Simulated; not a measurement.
How far is this LiF from the hull?

All numbers below come from an electronic-structure code, DFT PBE, scalar-relativistic, plane waves, PAW. All cells share a 420 eV cutoff and Γ-centred k meshes spaced at most about 0.3 Å⁻¹ (2π included). No spin polarisation.

The zero of energy is the elements' standard structures at the same level (F₂ as a molecule); no fitted shifts are applied.

Temperature and zero-point effects are left out.

The competitors are the elements and 1 reference phase of this chemical system (from databases or known types: LiF), relaxed at the same level; other known phases may be missing.

The candidate was reached from: nickel arsenide type (P6_3/mmc).

```cif
data_structure
_symmetry_space_group_name_H-M 'P 1'
_symmetry_Int_Tables_number 1
_cell_length_a 2.8300
_cell_length_b 2.8300
_cell_length_c 4.8768
_cell_angle_alpha 90.000
_cell_angle_beta 90.000
_cell_angle_gamma 120.000
_cell_volume 33.83
loop_
_atom_site_label
_atom_site_type_symbol
_atom_site_fract_x
_atom_site_fract_y
_atom_site_fract_z
_atom_site_occupancy
Li1 Li 0.00000 0.00000 0.00000 1
Li2 Li 0.00000 0.00000 0.50000 1
F1 F 0.66667 0.33333 0.25000 1
F2 F 0.33333 0.66667 0.75000 1
```

Question: Where does it stand against these competitors?

Answer: Not the lowest form: another structure of the same formula lies lower. Its formation energy is -2.902 eV/atom. The lowest competing phase at this composition is this:

| phase | space group | source | share of atoms | ΔE_f (eV/atom) |
| --- | --- | --- | --- | --- |
| LiF | P6_3mc (No. 186) | Materials Project | 1.0000 | -2.953 |

The candidate lies 51 meV/atom above this phase (50 meV/atom from unrounded values). The candidate matches no cell in the subsets of the Crystallography Open Database and the Materials Project at hand. It is metastable at best. Checks: no imaginary mode on a 3×3×2 q mesh. The Crystallography Open Database lists this formula in another space group (No. 225). It has the nickel arsenide type.
